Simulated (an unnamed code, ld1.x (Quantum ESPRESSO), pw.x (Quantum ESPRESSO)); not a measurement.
## B: does the PAW potential hold in the solid?

ld1.x (Quantum ESPRESSO) 7.5 input, shortened:

```
&input
   title='B', zed=5., rel=1, dft='PBE', iswitch=3,
   config='[He] 2s2 2p1 3d-2'
 /
 &inputp
   pseudotype=3, lpaw=.true., tm=.true., lloc=-1, rcloc=1.70,
   nlcc=.true., new_core_ps=.true., rcore=0.85,
   which_augfun='BESSEL', rmatch_augfun=0.85
 /
6
2S  1  0   2.00   0.00  1.10  1.45  0.0
2S  1  0   0.00  -0.05  1.10  1.45  0.0
2P  2  1   1.00   0.00  1.85  2.45  0.0
2P  2  1   0.00   0.20  1.85  2.45  0.0
3D  3  2  -2.00   0.30  1.45  2.00  0.0
3D  3  2  -2.00   1.00  1.45  2.00  0.0
 &test
   configts(1)='2s2 2p1'
 /
```

Crystal test: fcc B in pw.x 7.5, no spin, 18³ k-points, Fermi–Dirac smearing 0.01 Ry, cutoffs 40/320 Ry. The reference is all-electron LAPW (unnamed code) with the same functional, mesh and smearing; V0 and B0 come from Birch–Murnaghan fits to the pressures at five volumes. Errors are pseudo minus all-electron; Δ is the rms difference of the E(V) curves that follow from these fits, minima aligned, over ±6 % about the mean V0. Mesh and smearing are coarse, so the numbers serve the comparison and aren't converged zero-temperature values; the lattice is a test structure that the element need not adopt.

All-electron: a0 = 2.867 Å (V0 = 5.89 Å³/atom), B0 = 270.8 GPa.

Task: How far does the potential miss the all-electron equation of state?

Result: mean pressure error (GPa): +0.48; a0 (Å): 2.868; a0 error (%): +0.06; B0 error (%): +1.1; Δ (meV/atom): 0.6. The largest radius (2.45 bohr) exceeds half the bond length (1.92 bohr), so the spheres overlap, which is one possible source of error among others. Atomic configuration tests: test run stopped at test 1 of 7 (negative rho).

```
V (Å³/atom)  P all-electron (GPa)  P pseudo (GPa)
      5.603                 14.83           15.60
      5.751                  6.76            7.34
      5.898                 -0.40            0.06
      6.045                 -6.74           -6.40
      6.193                -12.37          -12.10
```

Task: At the middle volume, how do free energy and pressure move when the wave cutoff is lowered (ecutrho held at 320 Ry)?

Result:

```tsv
cutoff (Ry)	shift of F (meV/atom)	shift of P (GPa)
18	+9.5	-0.36
24	+2.1	-0.00
32	+0.9	+0.01
```

The run at the middle volume (195 k-points, 6 iterations) took about 6.2 s on one core of a shared host (Intel(R) Xeon(R) Platinum 8488C, 192 threads, 744 GiB, load 138).
